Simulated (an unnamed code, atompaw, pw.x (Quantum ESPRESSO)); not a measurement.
Th (Z = 90) (fcc): variants of one PAW (atompaw) potential in the solid

atompaw 4.2.0.5 input, output lines left out:

```
Th 90
GGA-PBE scalarrelativistic loggrid 2001 logderivrange -5 5 251
7 7 6 5 0 0
7 0 1
7 1 0
6 2 3
5 3 0
0 0 0
c
c
c
c
c
v
v
c
c
c
c
v
v
c
c
c
v
c
v
3
3.00 2.90 2.00 2.65
n
n
y
4.7
n
y
0.2
n
custom polynom vanderbiltortho sinc
4 0.5 ultrasoft
2.95
3.00
2.95
3.00
2.60
2.60
3.00
3.00
```

Crystal test: fcc Th in pw.x 7.5, no spin, 11³ k-points, Fermi–Dirac smearing 0.01 Ry, cutoffs set for each file from its atomic test. The reference is all-electron LAPW (unnamed code) with the same functional, mesh and smearing; V0 and B0 come from Birch–Murnaghan fits to the pressures at five volumes. Errors are pseudo minus all-electron; Δ is the rms difference of the E(V) curves that follow from these fits, minima aligned, over ±6 % about the mean V0. Mesh and smearing are coarse, so the numbers serve the comparison and aren't converged zero-temperature values; the lattice is a test structure that the element need not adopt.

All-electron: a0 = 5.052 Å (V0 = 32.24 Å³/atom), B0 = 53.1 GPa.

Base: The logarithmic derivative shows an extra or strongly shifted pseudo pole above the reference energy (s near 0.80 Ry).

2 further variants are left out: they gave no file fit for a test, a broken result, the same result as the base, or pressures whose basis-set error rivals the error shown.

A dash in a converged row means that the minimum lies outside the volumes sampled.

| change | cutoffs (Ry) | pw.x | a0 (Å) | a0 error (%) | B0 error (%) | Δ (meV/atom) | mean pressure error (GPa) |
| --- | --- | --- | --- | --- | --- | --- | --- |
| base | 40/400 | converged | 5.053 | +0.03 | +0.4 | 0.3 | +0.04 |
| all radii scaled by about 0.81 (s 2.38, p 2.38, d 2.10, f 2.42 bohr); local potential ultrasoft scheme with l = 4 at 0.5 Ry, radius 1.60 bohr; augmentation sinc compensation charge, radius 2.34 bohr; PAW radius 2.42 bohr; waves and projectors: custom polynom vanderbiltortho; core correction smooth core density matched at 2.14 bohr | 40/400 | failed: no self-consistency to 1e-9 Ry within 70 iterations | – | – | – | – | – |
| wave 7p (bound): rc 3.00 bohr becomes 7p (bound): rc 2.78 bohr | 40/400 | converged; bound ghost | – | – | – | – | -12.11 |

Question: Give the row for: augmentation sinc compensation charge, radius 2.20 bohr; PAW radius 3.00 bohr; waves and projectors: custom polynom vanderbiltortho.

Answer: pw.x: converged; mean pressure error (GPa): +0.02; a0 (Å): 5.053; a0 error (%): +0.02; B0 error (%): +0.5; Δ (meV/atom): 0.2.

Run times: 4 of the runs behind this (atompaw) took 25 to 27 s of wall time each, on one thread of Intel Xeon Platinum 8259CL. Launch command: `atompaw < Th.input > Th.log`. The machines were shared with other jobs.
